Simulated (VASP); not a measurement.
# VASP inputs for GeSe (strained rocksalt)

INCAR

```
PREC = Accurate
ENCUT = 520
ISMEAR = -1
LCHARG = .TRUE.
LREAL = .FALSE.
LASPH = .TRUE.
EDIFF = 1E-7
METAGGA = R2SCAN
LELF = .TRUE.
NELM = 120
SIGMA = 0.02
NBANDS = 17
IBRION = -1
ALGO = Normal
NSW = 0
ISIF = 2
LWAVE = .FALSE.
```

KPOINTS

```
KPOINTS created by Atomic Simulation Environment
0
Gamma
8 8 8
0 0 0
```

KPOINTS_OPT

```
special points
7
Reciprocal
0.0000000000 0.0000000000 0.0000000000 1
0.5000000000 0.0000000000 0.5000000000 1
0.6250000000 0.2500000000 0.6250000000 1
0.3750000000 0.3750000000 0.7500000000 1
0.5000000000 0.5000000000 0.5000000000 1
0.5000000000 0.2500000000 0.7500000000 1
-0.0157880000 -0.0120440000 0.4897460000 1
```

POSCAR

```
Ge Se
 1.0000000000000000
     0.0000000000000000    2.8108905653999998    2.8389994711000002
     2.8108905653999998    0.0000000000000000    2.8389994711000002
     2.8108905653999998    2.8108905653999998    0.0000000000000000
 Ge  Se
   1   1
Cartesian
  0.0000000000000000  0.0000000000000000  0.0000000000000000
  2.8108905653999998  2.8108905653999998  2.8389994711000002
```

VASP ran with the recommended PBE PAW datasets (20 valence electrons in the cell).

Estimate the main results of this run.

gap between bands v and c 0.02 eV; least direct gap 0.02 eV; pressure -0.7 GPa.

Band v is the last that the valence electrons fill when counted band by band, and c is the next. Levels in eV from the top of v:

| point | v−1 | v | c | c+1 |
| --- | --- | --- | --- | --- |
| Γ | -2.79 | -2.66 | 3.83 | 4.12 |
| X | -4.69 | -4.55 | 3.00 | 5.46 |
| K | -4.02 | -3.33 | 3.41 | 3.65 |
| L | -2.45 | 0.00 | 0.02 | 0.43 |
| W | -5.88 | -1.23 | 1.01 | 5.54 |

The r2SCAN single point behind this (2 atoms in its input) needed 2.5 min of wall time on one MPI rank of Intel Xeon Platinum 8488C. Command: `mpirun -np 1 vasp_std`. The host was shared with other jobs, which can slow a run.
